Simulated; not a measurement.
## Structure search: one NaZnPtC6N6 candidate

These are results of an electronic-structure code, DFT PBE, scalar-relativistic, plane waves, PAW, not measurements. Cutoff 420 eV, Gaussian smearing, Γ-centred meshes. Cell and atoms relax first on a coarse mesh and then on a finer one. In between, the cell is made exact in the group found at 0.06 Å. In metals the finer mesh still leaves noise of several meV/atom or more. The steps can't lower the symmetry of their start. Collinear spin is switched on along the way, since trial moments persisted in a coarse test.

A trial structure of NaZnPtC6N6 was built thus: cyanide-bridged rock-salt net of two metals, 1 guest cations a cell (F-43m, No. 216). The dimensions are guesses.

```
CELL_PARAMETERS angstrom
0.00000 5.09450 5.09450
5.09450 0.00000 5.09450
5.09450 5.09450 0.00000
ATOMIC_POSITIONS crystal
Na 0.75000 0.75000 0.75000
Zn 0.50000 0.50000 0.50000
Pt 0.00000 0.00000 0.00000
C 0.81186 0.18814 0.18814
C 0.18814 0.18814 0.81186
C 0.81186 0.18814 0.81186
C 0.18814 0.81186 0.81186
C 0.81186 0.81186 0.18814
C 0.18814 0.81186 0.18814
N 0.69703 0.30297 0.30297
N 0.30297 0.30297 0.69703
N 0.69703 0.30297 0.69703
N 0.30297 0.69703 0.69703
N 0.69703 0.69703 0.30297
N 0.30297 0.69703 0.30297
```

Energies over the elements count from the elements' standard structures at the same level (N₂ as a molecule), with no fitted energy shifts.

Question: Where does the relaxation end?

Answer: The symmetry stays F-43m (No. 216). The volume per atom grows by 19.7 %, from 17.6 to 21.1 Å³. The shortest distance stays 1.17 Å (C–N). The energy falls by about 0.13 eV/atom (the start's value is from the coarse mesh). The end is written in a standard setting, so origin, axes and order of atoms can differ from the start's. Conventional cell: a = 10.820 Å. Na is surrounded by 12 N at 3.87 Å and 12 C at 3.87 Å (long against covalent radii, as for large ions); around Zn lie 6 N at 2.15 Å; Pt is surrounded by 6 C at 2.10 Å; C has 1 N at 1.17 Å, 1 Pt at 2.10 Å, 4 C at 2.97 Å, 1 Zn at 3.31 Å, 2 Na at 3.87 Å and 8 N at 3.88–3.95 Å; around N lie 1 C at 1.17 Å, 1 Zn at 2.15 Å, 4 N at 3.04 Å, 1 Pt at 3.26 Å, 2 Na at 3.87 Å and 8 C at 3.88–3.95 Å.

```cif
data_structure
_symmetry_space_group_name_H-M 'F-43m'
_symmetry_Int_Tables_number 216
_cell_length_a 10.8195
_cell_length_b 10.8195
_cell_length_c 10.8195
_cell_angle_alpha 90.000
_cell_angle_beta 90.000
_cell_angle_gamma 90.000
_cell_volume 1266.56
loop_
_atom_site_label
_atom_site_type_symbol
_atom_site_symmetry_multiplicity
_atom_site_Wyckoff_symbol
_atom_site_fract_x
_atom_site_fract_y
_atom_site_fract_z
_atom_site_occupancy
Na1 Na 4 c 0.25000 0.25000 0.25000 1
Zn1 Zn 4 b 0.50000 0.00000 0.00000 1
Pt1 Pt 4 a 0.00000 0.00000 0.00000 1
C1 C 24 f 0.19381 0.00000 0.00000 1
N1 N 24 f 0.30157 0.00000 0.00000 1
```

Question: Give its energy and gap.

Answer:

* Energy over the elements: +0.35 eV/atom
* Gap on the 6×6×6 mesh of the 15-atom cell: 0 eV (a metal)
* Net moment per atom: 0.06 μB
* Moment by site: Pt 0.4 μB

It can't be a ground state, since the elements alone are lower.

The last run used collinear spin and Gaussian smearing of 0.10 eV. These runs have no spin–orbit coupling, which can matter for Pt. The reference form of C is held partly by dispersion forces, which this level lacks. Another magnetic order may lie lower. Symmetry constrained the relaxation, so the result can be a saddle point. Site moments count only spheres around the atoms; the net moment includes the space between them.

Wall time of the runs with 15 atoms in the input, where recorded: PBE single point (3 runs), 8.2 to 41 s each; PBE cell relaxation (2 runs), 83 s to 3.6 min each. They ran on one thread of Intel Xeon 6975P-C (Granite Rapids). Launch command: `dft run input.yaml --threads 1 --pin off --max-ram 2560MiB --backend cpu --events-out ev --progress --plain --runs-dir out`. The times give a sense of scale, and aren't a controlled comparison. The hosts were shared, so the times are rough. The program was a development build.
